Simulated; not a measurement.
Method: DFT PBE, scalar-relativistic, plane waves, PAW. All cells share a 420 eV cutoff and Γ-centred k meshes spaced at most about 0.3 Å⁻¹ (about 0.25 or finer for metals, 2π included). No spin polarisation.

These are static total energies at zero pressure.

Problem. Order these relaxed structures of CuHg₃ by energy, lowest first, with the energy over the lowest of them.
A.

```cif
data_structure
_symmetry_space_group_name_H-M 'Pm-3m'
_symmetry_Int_Tables_number 221
_cell_length_a 4.3677
_cell_length_b 4.3677
_cell_length_c 4.3677
_cell_angle_alpha 90.000
_cell_angle_beta 90.000
_cell_angle_gamma 90.000
_cell_volume 83.32
loop_
_atom_site_label
_atom_site_type_symbol
_atom_site_symmetry_multiplicity
_atom_site_Wyckoff_symbol
_atom_site_fract_x
_atom_site_fract_y
_atom_site_fract_z
_atom_site_occupancy
Cu1 Cu 1 b 0.50000 0.50000 0.50000 1
Hg1 Hg 3 d 0.50000 0.00000 0.00000 1
```

B.

```cif
data_structure
_symmetry_space_group_name_H-M 'Pm-3n'
_symmetry_Int_Tables_number 223
_cell_length_a 5.5644
_cell_length_b 5.5644
_cell_length_c 5.5644
_cell_angle_alpha 90.000
_cell_angle_beta 90.000
_cell_angle_gamma 90.000
_cell_volume 172.29
loop_
_atom_site_label
_atom_site_type_symbol
_atom_site_symmetry_multiplicity
_atom_site_Wyckoff_symbol
_atom_site_fract_x
_atom_site_fract_y
_atom_site_fract_z
_atom_site_occupancy
Cu1 Cu 2 a 0.00000 0.00000 0.00000 1
Hg1 Hg 6 c 0.00000 0.50000 0.25000 1
```

C.

```cif
data_structure
_symmetry_space_group_name_H-M 'Cmc2_1'
_symmetry_Int_Tables_number 36
_cell_length_a 8.3236
_cell_length_b 6.4781
_cell_length_c 6.6536
_cell_angle_alpha 90.000
_cell_angle_beta 90.000
_cell_angle_gamma 90.000
_cell_volume 358.77
loop_
_atom_site_label
_atom_site_type_symbol
_atom_site_symmetry_multiplicity
_atom_site_Wyckoff_symbol
_atom_site_fract_x
_atom_site_fract_y
_atom_site_fract_z
_atom_site_occupancy
Cu1 Cu 4 a 0.50000 0.80964 0.04111 1
Hg1 Hg 8 b 0.68787 0.87431 0.66530 1
Hg2 Hg 4 a 0.50000 0.56468 0.37763 1
```

Solution. C (0 meV/atom), A (99 meV/atom), B (114 meV/atom). Forms: C Cmc2_1; A Cu3Au (L1_2) type, Pm-3m; B A15 type, Pm-3n. Counting all near atoms (those within 1.25 times the shortest distance at each site; a plus sign parts nearer from farther groups): C has Cu 8, Hg 6; A has Cu 12, Hg 12; B has Cu 12, Hg 2+12. Origin: A and B, invented; C, invented, then shaken at random and relaxed again. Even the lowest of the cells shown lies +0.15 eV/atom against the elements.

The k mesh leaves some 4 meV/atom of noise in the energy of each metallic cell. These runs have no spin–orbit coupling, which can matter for Hg. Cells relaxed within their symmetry can be saddle points. Some types were kept out of the candidates beforehand, so the set may lack a known form.
